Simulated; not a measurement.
**LaCo2B2: a single-point run**

Aim: a sound single-point run of LaCo2B2. The structure is shown as the input types it.

Method: DFT PBE, scalar-relativistic, plane waves, PAW; settings changed (as first typed).

4 further runs of the same task are left out: 2 that didn't finish, 2 set aside as unsound or not needed. Runs told in other sessions of the task aren't counted.

**1. The system as given**

Symmetry: I4/mmm, No. 139, tetragonal system. Conventional cell: a = 3.597 Å, b = 3.597 Å, c = 10.271 Å, α = 90.00°, β = 90.00°, γ = 90.00°. Around La (site symmetry 4/mmm) lie 10 B at 3.07 to 3.42 Å and 8 Co at 3.13 Å. Co (site symmetry -4m2) is surrounded by 4 B at 1.99 Å. Around B (site symmetry 4mm) lie 4 Co at 1.99 Å.

Structure file:

```
La Co B
1.0
    -1.79842    5.39525   -5.13533
    -5.39525   -1.79842    5.13533
     5.39525    1.79842    5.13533
La Co B
5 10 10
Direct
  0.00000 0.00000 0.00000
  0.80000 0.60000 0.20000
  0.40000 0.80000 0.60000
  0.60000 0.20000 0.40000
  0.20000 0.40000 0.80000
  0.30000 0.35000 0.45000
  0.10000 0.95000 0.65000
  0.70000 0.15000 0.05000
  0.90000 0.55000 0.85000
  0.50000 0.75000 0.25000
  0.90000 0.05000 0.35000
  0.70000 0.65000 0.55000
  0.30000 0.85000 0.95000
  0.50000 0.25000 0.75000
  0.10000 0.45000 0.15000
  0.20000 0.73276 0.13276
  0.00000 0.33276 0.33276
  0.60000 0.53276 0.73276
  0.80000 0.93276 0.53276
  0.40000 0.13276 0.93276
  0.00000 0.66724 0.66724
  0.80000 0.26724 0.86724
  0.40000 0.46724 0.26724
  0.60000 0.86724 0.06724
  0.20000 0.06724 0.46724
```

**2. The run**

The input, input.yaml:

```yaml
crystal:
  lattice:
    - [-1.798417641, 5.3952529229, -5.135330951]
    - [-5.3952529229, -1.798417641, 5.135330951]
    - [5.3952529229, 1.798417641, 5.135330951]
  atoms:
    - { symbol: La, position: [0.0, 1.0, 0.0] }
    - { symbol: La, position: [0.8, 0.6, 0.2] }
    - { symbol: La, position: [0.4, 0.8, 0.6] }
    - { symbol: La, position: [0.6, 0.2, 0.4] }
    - { symbol: La, position: [0.2, 0.4, 0.8] }
    - { symbol: Co, position: [0.3, 0.35, 0.45] }
    - { symbol: Co, position: [0.1, 0.95, 0.65] }
    - { symbol: Co, position: [0.7, 0.15, 0.05] }
    - { symbol: Co, position: [0.9, 0.55, 0.85] }
    - { symbol: Co, position: [0.5, 0.75, 0.25] }
    - { symbol: Co, position: [0.9, 0.05, 0.35] }
    - { symbol: Co, position: [0.7, 0.65, 0.55] }
    - { symbol: Co, position: [0.3, 0.85, 0.95] }
    - { symbol: Co, position: [0.5, 0.25, 0.75] }
    - { symbol: Co, position: [0.1, 0.45, 0.15] }
    - { symbol: B, position: [0.2, 0.7327601283, 0.1327601283] }
    - { symbol: B, position: [0.0, 0.3327601283, 0.3327601283] }
    - { symbol: B, position: [0.6, 0.5327601283, 0.7327601283] }
    - { symbol: B, position: [0.8, 0.9327601283, 0.5327601283] }
    - { symbol: B, position: [0.4, 0.1327601283, 0.9327601283] }
    - { symbol: B, position: [0.0, 0.6672398717, 0.6672398717] }
    - { symbol: B, position: [0.8, 0.2672398717, 0.8672398717] }
    - { symbol: B, position: [0.4, 0.4672398717, 0.2672398717] }
    - { symbol: B, position: [0.6, 0.8672398717, 0.0672398717] }
    - { symbol: B, position: [0.2, 0.0672398717, 0.4672398717] }
basis:
  ecutwfc: "400 K"
kpoints:
  mp_grid: { grid: [4, 4, 4] }
hamiltonian:
  xc: pbe
scf:
  occupations: { method: gaussian, width: 0.05 }
  max_iter: 60
output:
  forces: true
  eigenvalues: true
  stress: true
```

Run with:

```
> dft run input.yaml --threads 8 --pin off --max-ram 14336MiB --backend cpu --events-out ev --progress --plain --runs-dir out
```

What happens when this is run?

Nothing was computed: the input was turned down at the start. Its message: «inconsistent input (basis.ecutwfc, kpoints): the smallest per-k basis holds n_pw = 0 plane waves (k-point 1, counted from 0 among those solved) but the deck needs at least 129 band(s) per channel ...»

Look at the input: basis.ecutwfc is 400 K. The unit is at fault. At this value the smallest basis holds 0 plane waves, fewer than the 129 bands to be solved.

Fix: set basis.ecutwfc to 420.
